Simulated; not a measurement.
**Calculated with an electronic-structure code: CaSi2Pd2, settings compared**

Input:

```yaml
crystal:
  lattice:
    - [0.0, 4.255894, 0.0]
    - [4.255894, 0.0, 0.0]
    - [2.127947, 2.127947, -4.935655]
  atoms:
    - { symbol: Ca, position: [0.0, 0.0, 0.0] }
    - { symbol: Pd, position: [0.75, 0.25, 0.5] }
    - { symbol: Pd, position: [0.25, 0.75, 0.5] }
    - { symbol: Si, position: [0.362, 0.362, 0.276] }
    - { symbol: Si, position: [0.638, 0.638, 0.724] }
  symmetry: { tolerance: 0.0003 }
kpoints:
  mp_grid: { grid: [5, 5, 5], shift: [0, 0, 0] }
magnetization:
  spin_polarized: false
scf:
  occupations: { method: fermi_dirac }
hamiltonian:
  pseudopotentials: { kind: paw }
  xc: pbe
basis:
  ecutwfc: 420
output:
  forces: true
  stress: true
  eigenvalues: true
relax:
  max_steps: 40
  cell: {}
```

Launch command:

```bash
dft run input.yaml --threads 1 --pin off --max-ram 2560MiB --backend cpu --events-out ev --progress --plain --runs-dir out
```

Origin of the cell: a known structure type with other elements, at an estimated volume, so it need not be a known compound.

The smearing width isn't typed, so it takes its default of 0.1 eV.

Output of this run (shortened):

```
SCF iter   1: F=—  HF=-17037.900128 eV  Δρ=1.84e-3  dr2=2.32e-3
SCF iter   2: F=—  HF=-17037.900962 eV  Δρ=1.24e-3  dr2=1.71e-3
SCF iter   3: F=—  HF=-17037.900960 eV  Δρ=6.15e-4  dr2=4.28e-4
SCF iter   4: F=—  HF=-17037.900916 eV  Δρ=2.83e-4  dr2=7.09e-5
SCF iter   5: F=—  HF=-17037.900941 eV  Δρ=1.15e-4  dr2=1.57e-5
SCF iter   6: F=—  HF=-17037.900939 eV  Δρ=2.95e-5  dr2=1.39e-6
SCF iter   7: F=-17037.900939 eV  HF=-17037.900939 eV  Δρ=4.99e-6  dr2=4.03e-8
relax step   1: F+E_penalty+E_count = -17037.900939 eV  Δ(F+E_penalty+E_count) = +0.000e0 eV  max|allowed force component| = 1.572e0 eV/Å  Δτ_max = 0.0000 Å  P = +3.388 GPa  Ω = 89.398 Å³  (7 […]
relax step   2: F+E_penalty+E_count = -17038.147496 eV  Δ(F+E_penalty+E_count) = -2.466e-1 eV  max|allowed force component| = 6.568e-1 eV/Å  Δτ_max = 0.1085 Å  P = +1.326 GPa  Ω = 88.428 Å³ […]
relax step   3: F+E_penalty+E_count = -17038.168650 eV  Δ(F+E_penalty+E_count) = -2.115e-2 eV  max|allowed force component| = 5.644e-1 eV/Å  Δτ_max = 0.1001 Å  P = +0.661 GPa  Ω = 87.510 Å³ […]
relax step   4: F+E_penalty+E_count = -17038.187579 eV  Δ(F+E_penalty+E_count) = -1.893e-2 eV  max|allowed force component| = 5.125e-2 eV/Å  Δτ_max = 0.0442 Å  P = -0.880 GPa  Ω = 89.267 Å³ […]
relax step   5: F+E_penalty+E_count = -17038.190334 eV  Δ(F+E_penalty+E_count) = -2.755e-3 eV  max|allowed force component| = 4.333e-2 eV/Å  Δτ_max = 0.0022 Å  P = +0.177 GPa  Ω = 88.390 Å³ […]
relax step   6: F+E_penalty+E_count = -17038.190513 eV  Δ(F+E_penalty+E_count) = -1.788e-4 eV  max|allowed force component| = 8.095e-4 eV/Å  Δτ_max = 0.0033 Å  P = +0.003 GPa  Ω = 88.477 Å³ […]
relax step   7: F+E_penalty+E_count = -17038.190294 eV  Δ(F+E_penalty+E_count) = +2.187e-4 eV  max|allowed force component| = 9.262e-4 eV/Å  Δτ_max = 0.0000 Å  P = +0.001 GPa  Ω = 88.477 Å³  stress off target by 3.27e-3 GPa […]
SCF 7 converged in 6 iterations: F = -17038.190294 eV  dr2 = 1.57e-12
basis re-selected at this cell: Δ(F+E_penalty+E_count) = +2.187e-4 eV, ΔP = -0.003 GPa vs the last step (what re-selecting the basis moved, of the pressure what is left beyond the Pulay corre […]
SCF converged after 6 iterations
Free energy (F): -17038.190294 eV
Harris-Foulkes:  -17038.190294 eV  (|F-HF|=3.64e-12)
Internal energy: -17038.107659 eV  (E = F + TS)
E sigma→0 (E₀):  -17038.148977 eV
Entropy (-TS):   -0.082636 eV (-16.527 meV/atom)
Fermi energy:    12.561303 eV
--- Per-component energies (eV) ---
  E_band       = -604.945004
  E_kinetic    = 1389.414138
  E_local      = -6343.062386  (includes V_loc(G=0)·N_el)
  E_nonlocal   = 545.433611
  E_hartree    = 2611.488065
  E_xc         = -588.215879
  E_vxc        = -692.373971  (∫ρ·V_xc dr)
  E_paw        = -9383.277934  (= ΣΔE_a)
  E_vpaw       = -727.332999  (= ΣTr[D̂ρ^β])
  E_aug_tail   = 0.000410  (compensation charges beyond the density's cutoff)
  E_ewald      = -5269.887684
  E_smearing   = -0.082636  (= −TS)
  Σ components = -17038.190294   (vs F -17038.190294, Δ=0.00e0)
--- Forces (eV/Å), atoms counted from 1 ---
  atom   1  Ca    -0.000000     0.000000     0.000000
  atom   2  Pd     0.000000     0.000000    -0.000000
  atom   3  Pd     0.000000     0.000000     0.000000
  atom   4  Si     0.000000     0.000000     0.000926
  atom   5  Si     0.000000     0.000000    -0.000926
  max |Σ_I F_I| component: 0.0 eV/Å
--- Stress (GPa, compression-positive) ---
        0.002427       0.000000       0.000000
        0.000000       0.002427       0.000000
        0.000000       0.000000      -0.003271
  P = ⅓ Tr σ = 0.0005 GPa (0.005 kbar)
--- Relaxed structure (6 steps of the walk, 6 accepted, 1 SCFs on fresh bases) ---
  F+E_penalty+E_count = -17038.190294 eV   max|allowed force component| = 9.262e-4 eV/Å   (the final SCF, on the basis selected at the relaxed cell)
  cell:  # Å, volume = 88.4766 Å³
    - [0.0, 4.218602, 0.0]
    - [4.218602, 0.0, 0.0]
    - [2.109301, 2.109301, -4.971546]
  atoms:
    - { symbol: Ca, position: [0.0, 0.0, 0.0] }
    - { symbol: Pd, position: [0.75, 0.25, 0.5] }
    - { symbol: Pd, position: [0.25, 0.75, 0.5] }
    - { symbol: Si, position: [0.379215, 0.379215, 0.241571] }
    - { symbol: Si, position: [0.620785, 0.620785, 0.758429] }
```

The same input was run again with these changes:

1. `crystal.symmetry` { tolerance: 0.0003 } → { detect: false }; `scf.n_extra_bands` default → 8; `scf.mixing.algorithm` default → anderson; `scf.mixing.beta` default → 0.2; `scf.mixing.ndim` default → 16
2. `scf.occupations.method` fermi_dirac → methfessel_paxton; `scf.occupations.width` default → 0.15
3. `basis.ecutwfc` 420 → "600 eV"; `hamiltonian.pseudopotentials` { kind: paw } → { kind: nc, accuracy: standard }
4. `hamiltonian.hubbard` default → { sites: [{ species: Pd, l: d, u_eff: 8.0 }], double_counting: fll }; `kpoints.mp_grid.grid` [5, 5, 5] → [2, 2, 2]

```
 run        end  SCF iterations  volume (Å³/atom)  max force component (eV/Å)  moment (μB)  ΔE(σ→0) (meV/atom)
base  converged              44             17.70                       0.001            –                   0
   1  converged              56             17.70                       0.000            –                0.00
   2  converged              44             17.71                       0.003            –                0.62
   3  converged             170             17.69                       0.002            –                   –
   4  converged              53             17.90                       0.004            –                   –
```

Energies are compared only where functional, datasets, charge and starting cell are the same.

Not properties of the system: run 4 (too coarse or loose: `kpoints.mp_grid.grid` = [2, 2, 2]).

Caveats of the base run: the k mesh is coarse if the cell is a metal; the relaxation held the start's symmetry, so the end may be a saddle point.

Run 1: the displaced walk ended near the symmetry of the start; the program displaced the start to leave a saddle point.
Run 3: the cutoff lies below the datasets' advice.

The base run ran for 20 s on 1 thread of Arm Neoverse V2, with other jobs on the host, peak memory 0.37 GiB, from the program's own first density.
